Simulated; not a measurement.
CaF2 (fluorite), relaxed with r2SCAN in a PAW code. The symmetry is Fm-3m (No. 225, cubic); a = 5.439 Å in the conventional setting, 13.41 Å³ an atom. Ca is surrounded by 8 F at 2.36 Å; F is surrounded by 4 Ca at 2.36 Å.

The axes x, y and z are those of this cell:
```xyz
3
Lattice="0.0000 2.7196 2.7196 2.7196 0.0000 2.7196 2.7196 2.7196 0.0000" Properties=species:S:1:pos:R:3 pbc="T T T"
Ca    0.0000    0.0000    0.0000
F     1.3598    1.3598    1.3598
F     4.0794    4.0794    4.0794
```

Unstrained: The PBE gap is indirect, 7.376 eV (X to Γ), below the direct gap of 7.633 eV at Γ. The r2SCAN gap is indirect, 8.032 eV (X to Γ), below the direct gap of 8.293 eV at Γ. With HSE06 the valence top lies at X and the conduction bottom at Γ, 9.449 eV higher; the smallest vertical gap, at Γ, is 9.719 eV. Meshes: PBE 8×8×8, r2SCAN 8×8×8, HSE06 6×6×6. Strains are changes of length per length. After each strain the atoms were relaxed again with r2SCAN within the symmetry that the strain leaves, so tilts or polar shifts that break it weren't tested; points keep the names that they have in the unstrained zone. (Simulation; spin polarisation is off.)

(1) One strain changed the r2SCAN stress by xx -1.43, yy -1.43, zz -1.43, xy -0.37, xz -0.37, yz -0.37 GPa (compression positive) and the gap by -0.100 eV (PBE), -0.100 eV (r2SCAN), -0.106 eV (HSE06). Which kind of strain was it, and roughly how large?

(2) One strain changed the r2SCAN stress by xx -8.55, yy -8.55, zz +0.04 GPa (compression positive) and the gap by -0.836 eV (PBE), -0.842 eV (r2SCAN), -0.860 eV (HSE06). Which kind of strain was it, and roughly how large?

(3) Estimate what epitaxial +5.45 % in the plane normal to [111], free normal strain -4.71 % does to the gap.

## Answers

(1) Uniaxial +1.69 % along [111], other directions held. The pattern of the stress gives the kind; the size needs the stiffness, so it is an estimate.

(2) Epitaxial +5.19 % in the xy plane, free normal strain -2.50 %. The pattern of the stress gives the kind; the size needs the stiffness, so it is an estimate.

(3) PBE: the gap goes from 7.376 to 7.037 eV (-0.339 eV). r2SCAN: the gap goes from 8.032 to 7.704 eV (-0.328 eV). HSE06: the gap goes from 9.449 to 9.091 eV (-0.358 eV). The r2SCAN energy rises by 30.6 meV an atom.

The meshes of the hybrids are coarse, so their gaps aren't converged to the digits shown.

Wall-clock times with 3 atoms in the input: PBE single point (4 runs), 0.88 to 1 s each on 2 to 4 threads; r2SCAN single point (4 runs), 1.6 to 2 s each on 2 to 4 threads; HSE06 single point (4 runs), 13 to 32 s each on 2 to 4 threads, plus one NVIDIA H100 GPU for one of the runs. They ran on 2 to 4 threads of AMD EPYC 7R13 (Zen 3) or Intel Xeon Platinum 8259CL (Skylake/Cascade Lake), plus one NVIDIA H100 GPU for one of the runs. Launch command of the longest: `dft run input.yaml --threads 4 --pin off --max-ram 3686MiB --backend cpu --events-out ev --progress --plain --runs-dir out`. The times give a sense of scale, and aren't a controlled comparison. The hosts were shared with other jobs. The program was a development build.
